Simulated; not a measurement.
## What DFT gives for InAg2Bi

```
In Bi Ag
1.0
     0.05375    3.50544    3.45128
     3.52397    0.04592    3.45911
     3.56561    3.55492    0.00428
In Bi Ag
1 1 2
Direct
  0.98895 0.95827 0.06039
  0.38177 0.56723 0.55782
  0.23259 0.31912 0.22626
  0.71210 0.76265 0.80923
```

Level: r2SCAN, no spin polarisation; 500 eV; 5×5×5 (shifted by 0.5, 0.5, 0 steps) mesh; fermi-dirac occupations (width 0.1 eV); the program, fixed geometry.

Which atom feels the largest force, and which way?

The largest is on In1: 2.12 eV/Å, components (1.52, -1.26, 0.77). It makes 169° with the line to a nearest neighbour, Ag3 at 2.57 Å, pointing away from it.

What does the stress say?

The pressure is 10.9 GPa (compression positive), so with the atoms held at these fractions the cell would first expand; the forces are large, so a full relaxation may end otherwise. The principal stresses 8.1, 11.9, 12.6 GPa differ, so its shape would change too.

What do density and ELF say about some of the short contacts?

In–Ag at 2.57 Å: least valence density 0.39 e/Å³ and ELF 0.23 there. Bi–Ag at 2.68 Å: least valence density 0.40 e/Å³ and ELF 0.30 there. Bi–In at 3.15 Å: least valence density 0.19 e/Å³ and ELF 0.26 there. These are pseudo-fields; inside the PAW spheres they differ from the all-electron ones.

What happens at the Fermi level?

It is a metal, with about 0.54 states/eV a cell as the mean within 0.25 eV of the Fermi level, mostly Bi p (45 %), In p (16 %) and In s (16 %).

Origin: a known structure type with other elements, at an estimated volume, so it need not be a known compound. Caveats: the k mesh is coarse if the cell is a metal; atoms or cell far from equilibrium.

The run behind this (4 atoms in its input) took 89 s (wall time) on one thread (processor not recorded). The program was a development build.
